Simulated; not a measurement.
# RhTe in the rocksalt structure

Level of theory: DFT, r²SCAN, scalar-relativistic, no spin polarisation; plane waves to 500 eV with PAW datasets, Γ-centred 10×10×10 mesh, 0.05 eV Gaussian smearing; PAW files: the program's generated set soft_2.

```
Rh Te
1.0
     0.00000    2.72435    2.72435
     2.72435    0.00000    2.72435
     2.72435    2.72435    0.00000
Rh Te
1 1
Direct
  0.50000 0.50000 0.50000
  0.00000 0.00000 0.00000
```

The start was a prototype's sites filled with these elements. The Crystallography Open Database lists the compound in space group P63/mmc, so this is a trial structure.

The cell above was scaled in volume, its shape and atoms being fixed by the lattice's symmetry. Energies are counted from the cell above.

```csv
V (Å³/atom),ΔE (meV/atom),P from the stress (GPa)
19.411,13.81,5.69
19.816,3.32,2.67
20.220,0.00,0.00
20.625,3.01,-2.36
21.029,11.62,-4.44
21.636,33.61,-7.12
```

Q: Do the energies and the pressures agree? Compare −ΔE/ΔV between neighbouring points (1 meV/Å³ = 0.1602 GPa) with the mean of their pressures.

A: 
```json
{"interval (Å³/atom)": "19.41 to 19.82", "−ΔE/ΔV (GPa)": "4.2", "mean P (GPa)": "4.2"}
{"interval (Å³/atom)": "19.82 to 20.22", "−ΔE/ΔV (GPa)": "1.3", "mean P (GPa)": "1.3"}
{"interval (Å³/atom)": "20.22 to 20.62", "−ΔE/ΔV (GPa)": "-1.2", "mean P (GPa)": "-1.2"}
{"interval (Å³/atom)": "20.62 to 21.03", "−ΔE/ΔV (GPa)": "-3.4", "mean P (GPa)": "-3.4"}
{"interval (Å³/atom)": "21.03 to 21.64", "−ΔE/ΔV (GPa)": "-5.8", "mean P (GPa)": "-5.8"}
```
They differ by 0.03 GPa at most.

Q: What do the two routes give for V0, B0 and B0′?

A: A third-order Birch–Murnaghan fit of the energies: V0 = 20.22 Å³/atom, B0 = 125 GPa, B0′ = 5.2. A polynomial of P in ln V, with B = −dP/d ln V at P = 0: V0 = 20.22 Å³/atom, B0 = 125 GPa, B0′ = 5.2.

B0·V0 = 125.2 GPa × 20.22 Å³ = 15.81 eV/atom sets the scale: near the minimum ΔE ≈ ½ B0 V0 x², with x = V/V0 − 1, and a pressure of 1.3 GPa squeezes the volume by about 1 %. At the ends of the curve: x = −4.0 % predicts 12.7 meV/atom and the run gives 13.8; x = +7.0 % predicts 38.6 meV/atom and the run gives 33.6. Compression costs more and expansion less than the parabola says, since the crystal stiffens as it shrinks; B0′ measures that.

Spin–orbit coupling, which matters for such heavy elements, is left out. The cell is a metal with an odd number of electrons, and spin polarisation wasn't tried.

Time and hardware: 6 of the runs behind this (r2SCAN single point; inputs of 2 atoms) took 2.7 to 14 s of wall time each (median 2.8 s), on 2 threads of Arm Neoverse V2. Launch command: `dft run input.yaml --threads 2 --pin off --max-ram 2662MiB --backend cpu --events-out ev --progress --plain --runs-dir out`. The hosts were shared, and the program was a development build.
